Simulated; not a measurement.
Input and command of a calculation (plane waves; scalar-relativistic PAW potentials unless the input names others):

```yaml
crystal:
  lattice:
    - [3.2482720483, -3.2483341488, 0.0]
    - [3.2482720483, 3.2483341488, 0.0]
    - [0.0, 0.0, 8.5284581257]
  atoms:
    - { symbol: Ca, position: [1.0009454669, -0.0009454669, 0.25] }
    - { symbol: Ca, position: [-0.0009454669, 1.0009454669, 0.75] }
    - { symbol: H, position: [0.0, 0.0, 0.0] }
    - { symbol: H, position: [0.0, 0.0, 0.5] }
    - { symbol: I, position: [0.5009817511, 0.4990182489, 0.25] }
    - { symbol: I, position: [0.4990182489, 0.5009817511, 0.75] }
basis:
  ecutwfc: 420
kpoints:
  mp_grid: { grid: [6, 6, 4] }
hamiltonian:
  xc: pbe
  dispersion: d4
scf:
  occupations: { method: gaussian, width: 0.02 }
  mixing: { algorithm: broyden, beta: 0.7 }
output:
  forces: true
  eigenvalues: true
  stress: true
```

```bash
dft run input.yaml --threads 1 --pin off --max-ram 2560MiB --backend cpu --events-out ev --progress --plain --runs-dir out
```

Abridged log:
```
Basis set: ecut = 420 eV, 3501 PW (Γ), exchange–correlation on 64×64×120 points (8 copies of the dense FFT grid, shifted against one another)
Bands: 34, of which v1, the nominal top of the filled ones, is band 28 counted from 1 (27 counted from 0)
Symmetry: 8 space group operations
k-points: 39 of 144
SCF iter   1: F=—  HF=-18697.932061 eV  |F-HF|=—  |Δ(HF+E_count)|=         —  Δρ=2.88e-3  dr2=3.03e-2  ethr=1.77e-3  ⟨swp⟩=11.9  Hψ=7997  notcnv=0
SCF iter   2: F=—  HF=-18697.920033 eV  |F-HF|=—  |Δ(HF+E_count)|=   1.20e-2  Δρ=8.37e-4  dr2=3.90e-3  ethr=5.41e-5  ⟨swp⟩=3.1  Hψ=2178  notcnv=0  defer=67  κ⁻¹=1.0e0(r=1)
SCF iter   3: F=—  HF=-18697.918987 eV  |F-HF|=—  |Δ(HF+E_count)|=   1.05e-3  Δρ=4.60e-4  dr2=4.32e-4  ethr=6.96e-6  ⟨swp⟩=2.5  Hψ=1851  notcnv=0  defer=28  κ⁻¹=4.9e-2(r=2)
automatic band count: iteration 3 solves 33 bands in place of 34: the levels show a gap, and the empty bands left out lie too high to hold charge; the band table lists the bands solved (type scf.n_extra_bands for more)
SCF iter   4: F=—  HF=-18697.919010 eV  |F-HF|=—  |Δ(HF+E_count)|=   2.31e-5  Δρ=1.71e-4  dr2=7.01e-5  ethr=7.72e-7  ⟨swp⟩=2.0  Hψ=2341  notcnv=0  defer=28  κ⁻¹=1.2e-2(r=3)
SCF iter   5: F=—  HF=-18697.919034 eV  |F-HF|=—  |Δ(HF+E_count)|=   2.36e-5  Δρ=3.51e-5  dr2=2.30e-6  ethr=1.25e-7  ⟨swp⟩=2.0  Hψ=1574  notcnv=0  defer=28  κ⁻¹=1.8e-4(r=4)
SCF iter   6: F=—  HF=-18697.919038 eV  |F-HF|=—  |Δ(HF+E_count)|=   4.23e-6  Δρ=1.02e-5  dr2=2.24e-7  ethr=4.11e-9  ⟨swp⟩=2.1  Hψ=2353  notcnv=0  defer=28  κ⁻¹=1.3e-5(r=5)
SCF iter   7: F=-18697.919039 eV  HF=-18697.919038 eV  |F-HF|=2.39e-8  |Δ(HF+E_count)|=   1.76e-7  Δρ=2.55e-6  dr2=1.15e-8  ethr=1.79e-10  ⟨swp⟩=10.3  Hψ=5836  notcnv=0
SCF 1 converged in 7 iterations: F = -18697.919039 eV  dr2 = 1.15e-8
SCF converged after 7 iterations
Stability not checked: this state was not tested for a lower state beside it, because the mixer in use, unlike msr1, does not test its closes by its own steps (another_mixer; see scf.mixing.algorithm and scf.lower_state_search)
Free energy (F): -18697.919039 eV
Harris-Foulkes:  -18697.919038 eV  (|F-HF|=2.39e-8)
Internal energy: -18697.919039 eV  (E = F + TS)
E sigma→0 (E₀):  -18697.919039 eV
Fermi energy:    4.937514 eV
  E_disp       = -1.094931  (pairwise vdW)
--- Forces (eV/Å), atoms counted from 1 ---
  atom   1  Ca     0.00000000    -0.00171039     0.00000000
  atom   2  Ca     0.00000000     0.00171039     0.00000000
  atom   3  H      0.00000000     0.00000000     0.00000000
  atom   4  H      0.00000000     0.00000000     0.00000000
  atom   5  I      0.00000000     0.00268669     0.00000000
  atom   6  I      0.00000000    -0.00268669     0.00000000
--- Stress (GPa, compression-positive) ---
       -1.002730       0.000000       0.000000
        0.000000      -1.003327       0.000000
        0.000000       0.000000      -1.277423
  P = ⅓ Tr σ = -1.0945 GPa (-10.945 kbar)
```

Apart from outputs, empty bands and the relaxation, which only the reference makes, the input differs from a reference run on usual settings in hamiltonian.dispersion: not typed → "d4"; scf.mixing.algorithm: not typed → "broyden"; scf.mixing.beta: not typed → 0.7. The reference, at the same geometry, ended its own course with pressure 0.00 GPa, largest force 0.003 eV/Å, gap on the mesh 2.23 eV. This run converged in 7 SCF iterations with an energy at zero smearing 182 meV/atom below the reference's (the Hamiltonian itself differs), pressure -1.09 GPa, largest force 0.003 eV/Å, gap on the mesh 2.23 eV.

The run took 7.3 s on 1 thread of Intel(R) Xeon(R) 6975P-C (Granite Rapids), with other jobs on the host, peak memory 0.53 GiB.